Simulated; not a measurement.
System: TiFe (CsCl type), 2 atoms in the cell.

Level of theory: development build, PBE, plane waves, PAW datasets (generated soft set 1).

Cutoff 420 eV; k-mesh 8×8×8 Γ-centred; Fermi–Dirac smearing of 0.1 eV; no spin polarisation.

```yaml
crystal:
  lattice:
    - [2.95000, 0.00000, 0.00000]
    - [0.00000, 2.95000, 0.00000]
    - [0.00000, 0.00000, 2.95000]
  atoms:
    - { symbol: Ti, position: [0.00000, 0.00000, 0.00000] }
    - { symbol: Fe, position: [0.50000, 0.50000, 0.50000] }
```
Lattice in Å, positions in fractions of it.

Q: Is the cell under compression or tension, and by how much?

A: The pressure is 0.85 GPa, so at these settings the cell is compressed and would expand.

Q: Metal or insulator on this mesh?

A: No gap opens on the mesh: metallic.

The stress includes the program's correction for the finite plane-wave basis.

The k-mesh is modest, so these values aren't fully converged in k.
